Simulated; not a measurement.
TiOTe, ZrOTe, HfOTe: one prototype (Janus 2H monolayer), with Ti, Zr, Hf on the same site. Each was relaxed with r2SCAN in a PAW code, and the gaps are read on those cells (d direct, i indirect). Simulated, non-magnetic, generated structures, which need not be known phases.

```json
{"compound": "TiOTe", "a (Å)": "3.260", "gap, PBE (eV)": "none (overlap 0.55)", "gap, r2SCAN (eV)": "none (overlap 0.42)", "gap, PBE+SOC (eV)": "none (overlap 0.61)"}
{"compound": "ZrOTe", "a (Å)": "3.487", "gap, PBE (eV)": "none (overlap 0.29)", "gap, r2SCAN (eV)": "none (overlap 0.14)", "gap, PBE+SOC (eV)": "none (overlap 0.45)"}
{"compound": "HfOTe", "a (Å)": "3.449", "gap, PBE (eV)": "none (overlap 0.44)", "gap, r2SCAN (eV)": "none (overlap 0.28)", "gap, PBE+SOC (eV)": "none (overlap 0.66)"}
```

From TiOTe to ZrOTe, a changes by +0.227 Å. From ZrOTe to HfOTe, a changes by -0.039 Å.

Only the levels marked +SOC include spin-orbit coupling.

Where bands overlap the cell is a metal at that level, and these k meshes limit energies, forces and stress.

For some runs the program warns that the potential is rough where the density is thin, which bears on the empty states there.

Run times: 15 timed runs behind this (inputs of 3 atoms) needed 2.9 to 64 s of wall time each (median 16 s), on 2 to 4 threads of various AMD EPYC, Arm Neoverse and Intel Xeon processors, plus one NVIDIA H100 GPU for 3 of the runs. The hosts were shared with other jobs. The program was a development build.
